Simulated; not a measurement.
# Relaxation of BaAg2SnSe4

The start is BaAg2SnSe4, a known structure type filled with other elements, at an estimated volume. Where does it settle when we relax cell and atoms at 5 GPa, and what is it like there?

All numbers below are computed with an electronic-structure code (DFT, r2SCAN, no spin polarisation, plane waves, PAW).

## (1) The cell

The structure is orthorhombic, space group I222 (No. 23). Conventional cell: a = 6.993 Å, b = 7.271 Å, c = 8.281 Å, α = 90.00°, β = 90.00°, γ = 90.00°. Around Ba (site symmetry 222) lie 8 Se at 3.35 to 3.40 Å. Sn (site symmetry 222) is surrounded by 4 Se at 2.43 Å. Ag (site symmetry 2) has 4 Se at 2.54 to 2.84 Å as nearest neighbours. Around Se (site symmetry 1) lie 1 Sn at 2.43 Å and 2 Ag at 2.54 to 2.84 Å and 2 Ba at 3.35 to 3.40 Å.

Coordinates:

```
CELL_PARAMETERS angstrom
-3.63553 4.14054 3.49627
3.63553 -4.14054 3.49627
3.63553 4.14054 -3.49627
ATOMIC_POSITIONS crystal
Ba 0.00000 0.00000 0.00000
Sn 0.50000 0.00000 0.50000
Ag 0.20410 0.50000 0.70410
Ag 0.79590 0.50000 0.29590
Se 0.53350 0.39590 0.52620
Se 0.86970 0.00730 0.47380
Se 0.46650 0.99270 0.86240
Se 0.13030 0.60410 0.13760
```

It starts from an earlier solution of the starting cell (checkpoint.read).

## (2) The walk to rest

input.yaml reads:

```yaml
crystal:
  lattice:
    - [-3.635534, 4.14054, 3.496274]
    - [3.635534, -4.14054, 3.496274]
    - [3.635534, 4.14054, -3.496274]
  atoms:
    - { symbol: Ba, position: [0.0, 0.0, 0.0] }
    - { symbol: Sn, position: [0.5, 0.0, 0.5] }
    - { symbol: Ag, position: [0.2041, 0.5, 0.7041] }
    - { symbol: Ag, position: [0.7959, 0.5, 0.2959] }
    - { symbol: Se, position: [0.5335, 0.3959, 0.5262] }
    - { symbol: Se, position: [0.8697, 0.0073, 0.4738] }
    - { symbol: Se, position: [0.4665, 0.9927, 0.8624] }
    - { symbol: Se, position: [0.1303, 0.6041, 0.1376] }
  symmetry: { tolerance: 0.0003 }
kpoints:
  mp_grid: { grid: [5, 5, 5], shift: [0, 0, 0] }
magnetization:
  spin_polarized: false
scf:
  occupations: { method: methfessel_paxton, width: 0.0303 }
  lower_state_search: "off"
hamiltonian:
  pseudopotentials: { kind: paw }
  xc: r2scan
basis:
  ecutwfc: 500
  fft_grid_basis: typed
relax:
  max_steps: 60
  cell: { p_target: 5.0 }
  f_tol: 0.03
output:
  forces: true
  stress: true
  eigenvalues: true
  bader: true
  populations: true
  elf: true
  write_potential: true
  volumetric_format: npy
  dos:
    e_range: [-12, 8]
    de: 0.05
    projected: { site_lists: { Ag: [Ag], Ba: [Ba], Se: [Se], Sn: [Sn] } }
  write_density: true
checkpoint:
  read: saved_state
```

Started as:

```console
dft run input.yaml --threads 2 --pin off --max-ram 2560MiB --backend cpu --events-out ev --progress --plain --runs-dir out
```

**Question.** What will these runs give? Wanted: moves; largest move; cell; volume; pressure at the end; gap; least direct gap; Bader charges.

The runs gave:

```
                            quantity                                                                         value
                               moves                                                                             6
                        largest move                                                                   0.15 Å (Ag)
space group (0.01 Å), before / after                                                                   I222 / I222
                                cell  a = 6.437 Å, b = 6.437 Å, c = 6.437 Å, α = 111.98°, β = 103.67°, γ = 112.92°
                              volume                                                        25.46 Å³/atom (-3.2 %)
                 pressure at the end                                                                      4.98 GPa
                          gap (mesh)                                                             0.36 eV, indirect
                    least direct gap                                                                       0.76 eV
                       Bader charges                                      Ba +1.46, Sn +1.29, Ag +0.29, Se -0.83 e
```

In words: The volume shrank by 3.2 %, and the largest move of an atom is 0.15 Å apart from the change of the cell. With 4 symmetry operations imposed, the end may be a saddle point towards distortions that break them. The levels show a gap of 0.36 eV, with the least direct gap at 0.76 eV; within 0.7 eV of the edges the states project mainly on Se p (65 %) and Ag d (25 %) below and Se p (46 %) and Sn s (26 %) above. A semilocal functional usually gives too small a gap. By Bader's partition Ba gives up most (+1.46 e) and Se takes most (-0.83 e).

Time and hardware: the run behind this (8 atoms in its input) needed 7.6 min (wall time) on 2 threads (processor not recorded). The program was a development build.
